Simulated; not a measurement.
The elements of this relaxed trial crystal are hidden behind letters.

```
lattice vectors (Å)
  -2.2700    2.2700    4.4967
   2.2700   -2.2700    4.4967
   2.2700    2.2700   -4.4967
fractional positions
X 0.5000 0.5000 0.0000
Z 0.2500 0.7500 0.5000
Z 0.7500 0.2500 0.5000
Z 0.0000 0.0000 0.0000
Q 0.3654 0.8979 0.0000
Q 0.1021 0.1021 0.4675
Q 0.6346 0.6346 0.5325
Q 0.8979 0.3654 0.0000
```

Method: DFT PBE, scalar-relativistic, plane waves, PAW. Plane waves to 420 eV, an 8×8×8 mesh through Γ for the 8-atom cell and 0.02 eV Gaussian smearing; no spin polarisation.

```
Space group                              : I-42m (No. 121)
Conventional cell                        : a = 4.540 Å, c = 8.993 Å
Volume per atom                          : 11.59 Å³
Density                                  : 3.26 g/cm³
Energy over the elements                 : −1.346 eV/atom
Gap on the 8×8×8 mesh of the 8-atom cell : 2.90 eV
```

Energies are uncorrected and count from the elements' standard states at the same level.

Question: X is a d-block element of period 4, Z is a p-block element of period 3 and Q is a p-block element of period 2. Which elements are they?

Answer: X = Sc, Z = Al, Q = N, so the formula is ScAl3N4. Density times volume gives a mean mass of 3.26 × 11.59/1.6605 = 22.8 u per atom, and this set has 22.7 u. Around Sc lie 4 N at 2.08 Å and 12 Al at 3.20–3.21 Å; Al on a site of symmetry -4 has 4 N at 1.93 Å, 4 Sc at 3.20 Å and 8 Al at 3.20–3.21 Å; N is surrounded by 3 Al at 1.91–1.93 Å and 1 Sc at 2.08 Å; 1 more site not described. Other sets within the hints have nearly the same mass, so mass alone doesn't settle it; this one was computed.

Kohn–Sham gaps at this level usually fall short of measured ones. Symmetry constrained the relaxation, so the result can be a saddle point. Another cell of the same search, in Pmn2_1, lies 54 meV/atom lower, so this cell isn't the stable form at this level.

Time and hardware: 3 of the runs behind this (PBE cell relaxation; inputs of 8 to 16 atoms) needed 7.9 to 71 s of wall time each, on one thread of Intel Xeon 6975P-C (Granite Rapids). Launch command: `dft run input.yaml --threads 1 --pin off --max-ram 2560MiB --backend cpu --events-out ev --progress --plain --runs-dir out`. The hosts were shared with other jobs. The program was a development build.
